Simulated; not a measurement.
The elements of this relaxed trial crystal are hidden behind letters.

```
lattice vectors (Å)
   5.7872   -1.9600    0.0000
   5.7872    1.9600    0.0000
  -0.1337    0.0000    5.9385
fractional positions
X 0.0648 0.0648 0.9736
Z 0.6416 0.6416 0.5096
Z 0.3698 0.3698 0.4141
Q 0.1725 0.1725 0.4185
Q 0.6878 0.6878 0.8219
Q 0.8202 0.8202 0.3816
Q 0.5060 0.5060 0.2230
Q 0.4741 0.4741 0.6725
```

All numbers below come from DFT PBE, scalar-relativistic, plane waves, PAW. Settings of the last relaxation (8-atom cell): 420 eV, 6×4×4 k points, Gaussian smearing of 0.02 eV, no spin polarisation.

| Item | Value |
| --- | --- |
| Space group | Cm (No. 8) |
| Conventional cell | a = 11.574 Å, b = 3.920 Å, c = 5.940 Å, β = 91.3° |
| Volume per atom | 16.84 Å³ |
| Density | 6.47 g/cm³ |
| Energy over the elements | −3.188 eV/atom |
| Gap on the 6×4×4 mesh of the 8-atom cell | 3.58 eV |

Energies are uncorrected and count from the elements' standard states at the same level.

Question: X is an s-block element of period 5, Z is a d-block element of period 6 and Q is a p-block element of period 2. Which elements are they?

Answer: X = Sr, Z = Hf, Q = O, so the formula is SrHf2O5. Density times volume gives a mean mass of 6.47 × 16.84/1.6605 = 65.6 u per atom, and this set has 65.6 u. Sr is surrounded by 4 O at 2.56–2.60 Å, 3 O at 2.84–2.90 Å, 2 Hf at 3.51 Å, 1 O at 3.55 Å, 1 O at 3.77 Å, 4 Hf at 3.83–4.01 Å and 2 Sr at 3.92 Å; Hf on its first site is surrounded by 1 O at 1.92 Å, 2 O at 2.07 Å, 3 O at 2.19–2.29 Å, 3 Hf at 3.18–3.35 Å, 2 Sr at 3.51 Å and 2 Sr at 3.83 Å; O on its first site has 2 Hf at 2.07 Å, 1 Hf at 2.28 Å, 2 O at 2.61 Å and 1 Sr at 2.90 Å; 5 more sites not described. Other sets within the hints have nearly the same mass, so mass alone doesn't settle it; this one was computed.

The end has P1 (No. 1) at a tolerance of 0.01 Å; the cell shown is made exact in the group found at 0.02 Å. Spin–orbit coupling, which can matter for Hf, is left out. Kohn–Sham gaps at this level usually fall short of measured ones. A structure relaxed within its symmetry needn't be a true minimum. Another cell of the same search, in Cmcm, lies 104 meV/atom lower, so this cell isn't the stable form at this level.

Time and hardware: 4 of the runs behind this (inputs of 8 to 16 atoms; 1 unconverged or failed) lasted 52 s to 1.9 min of wall time each, on one thread of AMD EPYC 9R45 (Zen 5). Launch command: `dft run input.yaml --threads 1 --pin off --max-ram 2560MiB --backend cpu --events-out ev --progress --plain --runs-dir out`. The hosts were shared with other jobs. The program was a development build.
